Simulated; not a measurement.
Theory: DFT PBE, scalar-relativistic, plane waves, PAW, and for the lanthanide a 4f-in-core norm-conserving potential. All cells share a 660 eV cutoff and Γ-centred k meshes spaced at most about 0.3 Å⁻¹ (about 0.25 or finer for metals, 2π included). No spin polarisation.

Each guess is relaxed in cell and atoms at zero pressure, on a coarse mesh first where it starts far from rest and then on a converged one. The steps can't lower the symmetry of the start, but it can rise. Energies are static (0 K, no zero-point motion).

This guess for NdC₂ isn't its lowest structure:

```cif
data_structure
_symmetry_space_group_name_H-M 'Immm'
_symmetry_Int_Tables_number 71
_cell_length_a 3.9374
_cell_length_b 4.7961
_cell_length_c 5.3584
_cell_angle_alpha 90.000
_cell_angle_beta 90.000
_cell_angle_gamma 90.000
_cell_volume 101.19
loop_
_atom_site_label
_atom_site_type_symbol
_atom_site_symmetry_multiplicity
_atom_site_Wyckoff_symbol
_atom_site_fract_x
_atom_site_fract_y
_atom_site_fract_z
_atom_site_occupancy
Nd1 Nd 2 a 0.00000 0.00000 0.00000 1
C1 C 4 h 0.00000 0.13322 0.50000 1
```

Task: Where does the relaxation end?

Result: Immm at 16.9 Å³/atom → Immm at 16.5 Å³/atom. Conventional cell: a = 3.917 Å, b = 4.801 Å, c = 5.280 Å. Nd has 8 C at 2.63–2.72 Å; around C lie 1 C at 1.30 Å and 4 Nd at 2.63–2.72 Å.

```
CELL_PARAMETERS angstrom
-1.95845 2.40036 2.63989
1.95845 -2.40036 2.63989
1.95845 2.40036 -2.63989
ATOMIC_POSITIONS crystal
Nd 0.00000 0.00000 0.00000
C 0.63502 0.50000 0.13502
C 0.36498 0.50000 0.86498
```

Task: How far does this end lie above the lowest form of NdC₂ relaxed in the same way, and what is that form?

Result: It lies 72 meV/atom above the lowest of the 7 forms computed, a structure that the Crystallography Open Database (COD) lists, of the CaC2 type. Space group I4/mmm (No. 139), tetragonal, a = 3.841 Å, c = 6.458 Å. Nd has 2 C at 2.58 Å and 8 C at 2.79 Å; C has 1 C at 1.30 Å, 1 Nd at 2.58 Å and 4 Nd at 2.79 Å. That form has 15.9 Å³/atom and no gap on its mesh, nor has the guess's end. Counting C atoms around Nd (those within 1.25 times the shortest such distance or 1.15 times the sum of covalent radii, 1.27 where that leaves under three), the guess's end has Nd 8 and the lowest form has Nd 10. The guess's end and the lowest form both hold C–C pairs.

In I4/mmm, Immm an odd number of valence electrons (the lanthanide is held trivalent, its 4f shell in the core) allows no gap without spin; another valence of the lanthanide, a larger cell or a magnetic state could open one. Some types were kept out of the candidates beforehand, so the set may lack a known form.

The lanthanide is trivalent by construction, without f bands, f moments or other valences.
